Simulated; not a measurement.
Computed with DFT PBE, scalar-relativistic, plane waves, PAW. Settings: cutoff 420 eV, Γ-centred meshes spaced at most about 0.3 Å⁻¹, and about 0.25 Å⁻¹ or finer for metals (2π included), Gaussian smearing. No spin polarisation.

These are static total energies at zero pressure.

Two forms of Be3ZnO were relaxed alike.

A.

```xyz
5
Lattice="2.4967 1.4415 2.5715 -2.4967 1.4415 2.5715 0.0000 -2.8830 2.5715" Properties=species:S:1:pos:R:3 pbc="T T T"
Be    0.0000   -1.5485    4.4620
Be    1.3411    0.7743    4.4620
Be   -1.3411    0.7743    4.4620
Zn    0.0000    0.0000    7.5354
O     0.0000    0.0000    4.5471
```

B.

```xyz
5
Lattice="4.6882 0.0000 0.0000 -2.3441 4.0601 0.0000 0.0000 0.0000 2.5385" Properties=species:S:1:pos:R:3 pbc="T T T"
Be    1.1541    2.0404    0.0000
Be    0.0000    4.0393    0.0000
Be   -1.1541    2.0404    0.0000
Zn    0.0000    0.0000    0.0000
O     2.3441    1.3534    1.2692
```

**Question.** Which is lower in energy, and by how much?

**Answer.** A is lower, by 140 meV/atom. A has space group R3m (No. 160), 11.1 Å³/atom and no gap on its mesh; B has space group P-6m2 (No. 187), 9.7 Å³/atom and no gap. Counting Be or Zn atoms around O (for each partner element, those within 1.25 times its shortest distance or 1.15 times the sum of covalent radii, where it is the nearest in units of that sum or under 1.3), A has O 3 and B has O 6. The lower one is the more open, so pressure narrows the difference. In A, around Be lie 1 O at 1.55 Å, 2 Be at 2.31 Å, 3 Zn at 2.46–2.55 Å and 2 Be at 2.68 Å; Zn has 9 Be at 2.46–2.55 Å and 4 O at 2.91–2.99 Å; around O lie 3 Be at 1.55 Å, 4 Zn at 2.91–2.99 Å and 3 Be at 2.97 Å. In B, Be has 2 O at 1.87 Å, 4 Be at 2.31–2.38 Å, 2 Zn at 2.34 Å and 2 Be at 2.54 Å; Zn is surrounded by 6 Be at 2.34 Å and 2 Zn at 2.54 Å; around O lie 6 Be at 1.87 Å. Both come from invented guesses. Shaken at random and relaxed again, B falls into a cell with space group Cm (No. 8), 0.35 eV/atom lower and the lowest form computed, so it is a saddle point or a shallow minimum.

Cells without such a test can be saddle points. Some structure types and database cells were kept out of the candidates from the start, so a known form may be missing.
